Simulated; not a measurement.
Theory: DFT PBE, scalar-relativistic, plane waves, PAW. All cells share a 420 eV cutoff and Γ-centred k meshes spaced about 0.3 Å⁻¹ or finer (0.25 for metals, 2π included). No spin polarisation.

Structures of Cd7S, relaxed with PBE:

A.

```
Cd S
1.0
     0.00000    4.45474    4.45474
     4.45474    0.00000    4.45474
     4.45474    4.45474    0.00000
Cd S
7 1
Direct
  0.00000 0.50000 0.50000
  0.50000 0.50000 0.00000
  0.50000 0.00000 0.50000
  0.50000 0.00000 0.00000
  0.00000 0.50000 0.00000
  0.50000 0.50000 0.50000
  0.00000 0.00000 0.50000
  0.00000 0.00000 0.00000
```

B.

```
Cd S
1.0
     3.83839    0.00000    0.00000
    -1.91919    3.32414    0.00000
     0.00000    0.00000   16.21938
Cd S
7 1
Direct
  0.66667 0.33333 0.91526
  0.00000 0.00000 0.14757
  0.00000 0.00000 0.65257
  0.33333 0.66667 0.78248
  0.33333 0.66667 0.26923
  0.00000 0.00000 0.39686
  0.33333 0.66667 0.52477
  0.00000 0.00000 0.99326
```

C.

```
Cd S
1.0
     3.61322    0.00000    0.00000
    -1.80661    3.12914    0.00000
     0.00000    0.00000   16.95192
Cd S
7 1
Direct
  0.66667 0.33333 0.89952
  0.33333 0.66667 0.10048
  0.33333 0.66667 0.76880
  0.66667 0.33333 0.63538
  0.66667 0.33333 0.23120
  0.33333 0.66667 0.36462
  0.00000 0.00000 0.50000
  0.00000 0.00000 0.00000
```

With PBE the energies per atom relative to A are: B −17 meV, C −52 meV.

Question: What do the differences become with r2SCAN (500 eV) at these PBE geometries?

Answer: Two of them come within 10 meV/atom on cells that aren't relaxed at this level, so their order isn't resolved.

```
cell  group  coarse PBE screen (meV/atom, to 10)  PBE, fine mesh (meV/atom)  r2SCAN at the PBE cell (meV/atom)  r2SCAN pressure (GPa)  gap PBE (eV)  gap r2SCAN (eV)
   A  Fm-3m                                    0                          0                                  0                   -2.0          0.00             0.00
   B   P3m1                                  -20                        -17                                 -6                   -1.8          0.00             0.00
   C  P-3m1                                   90                        -52                                -53                   -1.8          0.00             0.00
```

Energies count from A, gaps are read on the mesh, and pressure is positive in compression.

For metals, differences of a few meV/atom aren't resolved. With atoms moved at random, C ended within 5 meV/atom of its own energy, in a cell of lower symmetry. Other cells relaxed within their symmetry can be saddle points.

Wall times, where recorded: r2SCAN single point (3 runs, 8 atoms), 46 s to 3.5 min each on one thread; PBE cell relaxation (3 runs, 8 atoms), 88 s to 20 min each on one thread; PBE phonon run, 26 min on 3 threads. They ran on AMD EPYC (Zen 3). Launch command of the longest: `dft run input.yaml --threads 3 --pin off --max-ram 7680MiB --backend cpu --events-out ev --progress --plain --runs-dir out`. Each time covers all that its run computed. The hosts were shared with other jobs. The program was a development build.
